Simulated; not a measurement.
Recipe of this trial structure of In3GaAs4: species swapped into a database cell of MnZn3S4 (P3m1, No. 156), with Ga on the Mn sites, In on the Zn sites and As on the S sites. Its size is a rough estimate.

```xyz
8
Lattice="4.1906 0.0000 0.0000 -2.0953 3.6291 0.0000 0.0000 0.0000 13.7494" Properties=species:S:1:pos:R:3 pbc="T T T"
In    0.0000    0.0000   10.3049
In    0.0000    2.4194   13.7088
In    0.0000    2.4194    6.9089
Ga    0.0000    0.0000    3.4099
As    0.0000    0.0000    0.8086
As    0.0000    0.0000    7.7485
As    0.0000    2.4194    4.3640
As    0.0000    2.4194   11.1540
```

The calculation used DFT PBE, scalar-relativistic, plane waves, PAW. Cutoff 420 eV, Gaussian smearing, Γ-centred meshes. Cell and atoms relax first on a coarse mesh, the cell is then made exact in the group found at 0.06 to 0.08 Å, and last on a converged mesh; the steps can't lower the symmetry of their start. No spin polarisation.

A guess keeps its type if space group and coordination stay and the shape of the cell changes little (axis ratios within about 15 %, angles within 6°); the volume may change.

**Question.** Does it keep its structure type, or change into something else?

**Answer.** It keeps its type. The symmetry stays P3m1 (No. 156). The volume per atom grows by 7.7 %, from 26.1 to 28.1 Å³. The shortest distance goes from 2.54 Å (In–As) to 2.50 Å (Ga–As). The ratio c/a of the conventional cell changes by a factor of 1.00. Counting neighbours within 15 % of an atom's shortest distance, the start has As 4, Ga 4, In 4 and the end As 4, Ga 4, In 4.

The last run used a 12×12×4 mesh (in the run's order of axes) for its 8-atom cell and Gaussian smearing of 0.10 eV. A structure relaxed within its symmetry needn't be a true minimum. Another cell of the same search, in I-42m, lies 23 meV/atom lower, so this cell isn't the stable form at this level.

Run times: 3 of the runs behind this (PBE cell relaxation; inputs of 8 atoms) needed 92 s to 9 min of wall time each, on one thread of Arm Neoverse V1. Launch command: `dft run input.yaml --threads 1 --pin off --max-ram 2560MiB --backend cpu --events-out ev --progress --plain --runs-dir out`. The hosts were shared, and the program was a development build.
